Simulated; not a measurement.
The elements of this relaxed trial crystal are hidden behind letters.

```
lattice vectors (Å)
   6.0044    0.0000    0.0000
   0.0000    6.0044    0.0000
   0.0000    0.0000    6.0044
fractional positions
X 0.2500 0.0000 0.5000
X 0.7500 0.0000 0.5000
X 0.0000 0.5000 0.2500
X 0.0000 0.5000 0.7500
X 0.5000 0.7500 0.0000
X 0.5000 0.2500 0.0000
Z 0.0000 0.0000 0.0000
Z 0.5000 0.5000 0.5000
```

Method: DFT PBE, scalar-relativistic, plane waves, PAW. Cutoff 420 eV, Γ-centred 6×6×6 mesh (8-atom cell), Gaussian smearing of 0.10 eV, no spin polarisation.

```
Space group                              : Pm-3n (No. 223)
Conventional cell                        : a = 6.004 Å
Volume per atom                          : 27.06 Å³
Density                                  : 6.64 g/cm³
Formation energy                         : −0.05 eV/atom
Gap on the 6×6×6 mesh of the 8-atom cell : 0 eV (a metal)
```

Energies are uncorrected and count from the elements' standard states at the same level.

Q: X is a lanthanide and Z is a p-block element of period 2. Which elements are they?

A: X = La, Z = O, so the formula is La3O. Density times volume gives a mean mass of 6.64 × 27.06/1.6605 = 108.2 u per atom, and this set has 108.2 u. La is surrounded by 2 La at 3.00 Å, 4 O at 3.36 Å and 8 La at 3.68 Å; O has 12 La at 3.36 Å. Other sets within the hints have nearly the same mass, so mass alone doesn't settle it; this one was computed.

The cell is a metal run without spin; a magnetic state may lie lower. A structure relaxed within its symmetry needn't be a true minimum. Another cell of La3O relaxed alike, in P6_3/mcm, lies 1.23 eV/atom lower, so this cell isn't the stable form at this level.

Wall-clock times with 8 atoms in the input, where recorded: PBE single point, 4.1 s; PBE cell relaxation (3 runs), 37 s to 2.2 min each. They ran on one thread of Intel Xeon 6975P-C (Granite Rapids). Launch command: `dft run input.yaml --threads 1 --pin off --max-ram 2560MiB --backend cpu --events-out ev --progress --plain --runs-dir out`. This isn't a like-for-like benchmark. The hosts were shared, so the times are rough. The program was a development build.
